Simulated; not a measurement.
Computed with DFT PBE, scalar-relativistic, plane waves, PAW. All cells share a 420 eV cutoff and Γ-centred k meshes spaced at most about 0.3 Å⁻¹ (2π included). No spin polarisation.

The zero of energy is the elements' standard structures at the same level; no fitted shifts are applied.

All energies are static (0 K, no zero-point motion). Only the structures computed here compete, so a lower one can exist. These runs have no spin–orbit coupling, which can matter for Te. Kohn–Sham gaps at this level usually fall short of measured ones. The missing spin–orbit coupling can work the other way here. The reference form of Te is held partly by dispersion forces, which this level lacks.

A search for Zn₂CdTe₃ gave 9 distinct relaxed structures. Coordination counts Te atoms around Cd and Zn (those within 1.25 times the shortest such distance or 1.15 times the sum of covalent radii, 1.27 where that leaves under three). Cells relaxed within their symmetry can be saddle points.

Task: Which structure of Zn₂CdTe₃ came out lowest?

Result: The one with Zn and Cd ordered on zinc blende sites, space group P3m1 (No. 156), reached from: Zn and Cd ordered on zinc blende sites. It has a = 4.467 Å, c = 11.001 Å, 31.7 Å³/atom, a gap of 0.71 eV on the mesh. Around Zn on its first site lie 4 Te at 2.67–2.71 Å; around Zn on its second site lie 4 Te at 2.68–2.71 Å; Cd has 4 Te at 2.81–2.85 Å; Te on its first site has 1 Zn at 2.67 Å and 3 Cd at 2.81 Å; 2 more sites not described. Its energy over the elements is −0.449 eV/atom. A negative formation energy is needed for stability but isn't enough: competing phases decide. An observed structure of this formula, if there is one, may be missing.

```
Zn Cd Te
1.0
     4.46729    0.00000    0.00000
    -2.23365    3.86879    0.00000
     0.00000    0.00000   11.00101
Zn Cd Te
2 1 3
Direct
  0.00000 0.00000 0.00727
  0.66667 0.33333 0.32716
  0.33333 0.66667 0.66307
  0.00000 0.00000 0.76450
  0.33333 0.66667 0.40423
  0.66667 0.33333 0.08377
```

Task: How much higher is the P6_3mc structure with 31.7 Å³/atom and coordination Zn 4, Cd 4 (reached from: Zn and Cd ordered on wurtzite sites)?

Result: 5 meV/atom. Its gap on the mesh is 0.73 eV.

Task: How much higher is the P3m1 structure with 31.7 Å³/atom and coordination Zn 4, Cd 4 (reached from: Zn and Cd ordered on wurtzite sites)?

Result: 5 meV/atom. Its gap on the mesh is 0.71 eV.

Some types were kept out of the candidates beforehand, so the set may lack a known form.
